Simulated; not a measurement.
## Every step of a relaxation of Zr (square monolayer)

DFT, PBE, PAW with the program's default frozen-core files, scalar-relativistic; a Γ-centred 12×12×1 k mesh, Fermi–Dirac smearing of 0.03 eV, no spin polarisation. The run relaxes the plane's vectors and the atoms.

Command: `dft run input.yaml --threads 1 --pin off --max-ram 3584MiB --backend cpu --events-out ev --progress --plain --runs-dir out` It took 41 s on 1 thread of Intel(R) Xeon(R) Platinum 8259CL CPU @ 2.50GHz (Skylake/Cascade Lake) (shared host), peak memory 0.53 GiB.

```yaml
crystal:
  lattice:
    - [3.5, 0.0, 0.0]
    - [0.0, 3.5, 0.0]
    - [0.0, 0.0, 22.0]
  atoms:
    - { symbol: Zr, position: [0.0, 0.0, 0.5] }
  periodic: [true, true, false]
kpoints:
  mp_grid: { grid: [12, 12, 1] }
scf:
  occupations: { method: fermi_dirac, width: 0.03 }
hamiltonian:
  xc: pbe
  pseudopotentials: { kind: paw }
output:
  forces: true
  stress: true
relax:
  f_tol: 0.01
  max_steps: 60
  cell: {}
```

The program lengthens the vector along the normal, which doesn't repeat.

Each step lists its free energy a cell above the last geometry, the cell vectors (Å), and Cartesian positions (Å) with forces (eV/Å).

The first step:

```
step 1  dF = 1349.27 meV
  cell 3.5000 0.0000 0.0000  0.0000 3.5000 0.0000  0.0000 0.0000 23.8000
  Zr 0.0000 0.0000 11.0000   0.0000 0.0000 0.0000
```

Where bands touch without spin–orbit coupling, it can open a gap.

Where does the relaxation end, and by which steps?

After 7 geometries, with a shortest distance of 2.795 Å. The further steps:
```
step 2  dF = 895.08 meV
  cell 3.3312 0.0000 0.0000  0.0000 3.3312 0.0000  0.0000 0.0000 23.8000
  Zr 0.0000 0.0000 11.0000   0.0000 0.0000 0.0000
step 3  dF = 480.69 meV
  cell 3.1606 0.0000 0.0000  0.0000 3.1606 0.0000  0.0000 0.0000 23.8000
  Zr 0.0000 0.0000 11.0000   0.0000 0.0000 0.0000
step 4  dF = 161.90 meV
  cell 2.9899 0.0000 0.0000  0.0000 2.9899 0.0000  0.0000 0.0000 23.8000
  Zr 0.0000 0.0000 11.0000   0.0000 0.0000 0.0000
step 5  dF = 2.01 meV
  cell 2.8149 0.0000 0.0000  0.0000 2.8149 0.0000  0.0000 0.0000 23.8000
  Zr 0.0000 0.0000 11.0000   0.0000 0.0000 0.0000
step 6  dF = 0.21 meV
  cell 2.7885 0.0000 0.0000  0.0000 2.7885 0.0000  0.0000 0.0000 23.8000
  Zr 0.0000 0.0000 11.0000   0.0000 0.0000 0.0000
step 7  dF = 0.00 meV
  cell 2.7947 0.0000 0.0000  0.0000 2.7947 0.0000  0.0000 0.0000 23.8000
  Zr 0.0000 0.0000 11.0000   0.0000 0.0000 0.0000
step 8  dF = 0.36 meV  (same geometry on a basis chosen anew; earlier energies don't compare to the last digit)
  cell 2.7947 0.0000 0.0000  0.0000 2.7947 0.0000  0.0000 0.0000 23.8000
  Zr 0.0000 0.0000 11.0000   0.0000 0.0000 0.0000
```
